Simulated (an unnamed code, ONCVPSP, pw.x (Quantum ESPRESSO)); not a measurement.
# From atom to crystal: ONCV potential for Cu

```
Element                 : copper
Generator               : ONCVPSP 4.0.1.1 (patched build)
Type                    : optimised norm-conserving Vanderbilt (ONCV)
Functional              : PBE
Relativity              : scalar-relativistic
Frozen core             : [Ne]
Valence charge          : 19
Reference configuration : 3s2 3p6 3d10 4s0.75 (charge +0.25)
Partial waves           : 3s+4s: rc 1.20 bohr, ncon 4, nbas 8, qcut 8.2 1/bohr, 2 projectors; 3p: rc 1.15 bohr, ncon 4, nbas 8, qcut 13.9 1/bohr, local; 3d: rc 1.25 bohr, ncon 4, nbas 9, qcut 12.2 1/bohr, 2 projectors, debl 1.1 Ha
Local potential         : the p channel
Core correction         : none
```

Atomic tests: cutoffs needed: 61 Ha and 68 Ha (the cutoffs (Ha) at which the residual kinetic energy of the hardest occupied pseudo-wave falls to 1 and 0.1 mHa per electron); ghost test: no bound ghost flagged; no localised positive-energy state flagged; largest excitation error: +47 meV (all-electron minus pseudo) for 3s2 3p6 3d9 4s1 4p1, out of 4 test configurations.

Crystal test: bcc Cu in pw.x 7.5, no spin, 16³ k-points, Fermi–Dirac smearing 0.01 Ry, cutoffs 160/640 Ry. The reference is all-electron LAPW (unnamed code) with the same functional, mesh and smearing; V0 and B0 come from Birch–Murnaghan fits to the pressures at five volumes. Errors are pseudo minus all-electron; Δ is the rms difference of the E(V) curves that follow from these fits, minima aligned, over ±6 % about the mean V0. Mesh and smearing are coarse, so the numbers serve the comparison and aren't converged zero-temperature values; the lattice is a test structure that the element need not adopt.

All-electron: a0 = 2.885 Å (V0 = 12.01 Å³/atom), B0 = 138.4 GPa.

How far does the potential miss the all-electron equation of state?

mean pressure error (GPa): -1.68; a0 (Å): 2.874; a0 error (%): -0.40; B0 error (%): +4.6; Δ (meV/atom): 4.4.

```json
{"V (Å³/atom)": "11.418", "P all-electron (GPa)": "7.97", "P pseudo (GPa)": "6.17"}
{"V (Å³/atom)": "11.719", "P all-electron (GPa)": "3.63", "P pseudo (GPa)": "1.88"}
{"V (Å³/atom)": "12.019", "P all-electron (GPa)": "-0.10", "P pseudo (GPa)": "-1.78"}
{"V (Å³/atom)": "12.319", "P all-electron (GPa)": "-3.30", "P pseudo (GPa)": "-4.90"}
{"V (Å³/atom)": "12.620", "P all-electron (GPa)": "-6.04", "P pseudo (GPa)": "-7.63"}
```

At the middle volume, how do free energy and pressure move when the wave cutoff is lowered (ecutrho kept at four times it)?

```tsv
cutoff (Ry)	shift of F (meV/atom)	shift of P (GPa)
72	+37481.1	-1613.87
96	+5585.8	-448.99
128	+109.6	-20.16
```

The run at the middle volume (145 k-points, 13 iterations) took about 3.5 min on one core of a shared host (Neoverse-N1, 64 threads, 124 GiB, load 50).
